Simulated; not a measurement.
Computed with DFT PBE, scalar-relativistic, plane waves, PAW. All cells share a 420 eV cutoff and Γ-centred k meshes spaced about 0.3 Å⁻¹ or finer (0.25 for metals, 2π included). No spin polarisation in the final relaxations.

All energies are static (0 K, no zero-point motion). All come from trial cells, and lower structures may exist.

Problem. These unrelaxed guesses for Ga₂PN are each relaxed within their symmetry. Order them by the energy at which they end, lowest first.
A.

```xyz
4
Lattice="3.5700 0.0000 0.0000 -1.7850 3.0917 0.0000 0.0000 0.0000 5.8300" Properties=species:S:1:pos:R:3 pbc="T T T"
Ga    0.0000    2.0611    4.8855
Ga    0.0000    0.0000    2.3612
P     0.0000    0.0000    0.0000
N     0.0000    2.0611    2.9150
```

B.

```xyz
4
Lattice="3.5700 0.0000 0.0000 0.0000 3.5700 0.0000 0.0000 0.0000 5.0500" Properties=species:S:1:pos:R:3 pbc="T T T"
Ga    1.7850    0.0000    3.4845
Ga    0.0000    1.7850    1.5655
P     0.0000    0.0000    0.0000
N     1.7850    1.7850    2.5250
```

C.

```xyz
8
Lattice="-2.5250 2.5250 5.0500 2.5250 -2.5250 5.0500 2.5250 2.5250 -5.0500" Properties=species:S:1:pos:R:3 pbc="T T T"
Ga    1.2625    0.9292    3.7875
Ga    1.2625    1.5958   -1.2625
Ga   -0.9292    1.2625    6.3125
Ga    3.4542    1.2625    1.2625
P     0.0000    0.0000    0.0000
P     0.0000    2.5250    2.5250
N     0.0000    0.0000    5.0500
N     2.5250    0.0000    2.5250
```

Solution. C (ends in I-42d, 0 meV/atom), B (ends in P-4m2, 96 meV/atom), A (ends in P3m1, 129 meV/atom).

Cells relaxed within their symmetry can be saddle points. Some candidate types were left out of the draw beforehand, so a known form may be missing.

Run times: 6 of the runs behind this (PBE cell relaxation; inputs of 4 to 8 atoms) took 9.7 s to 2.1 min of wall time each (median 43 s), on one thread of Intel Xeon Platinum 8259CL (Skylake/Cascade Lake). Launch command: `dft run input.yaml --threads 1 --pin off --max-ram 2560MiB --backend cpu --events-out ev --progress --plain --runs-dir out`. The hosts were shared, so the times are rough. The program was a development build.
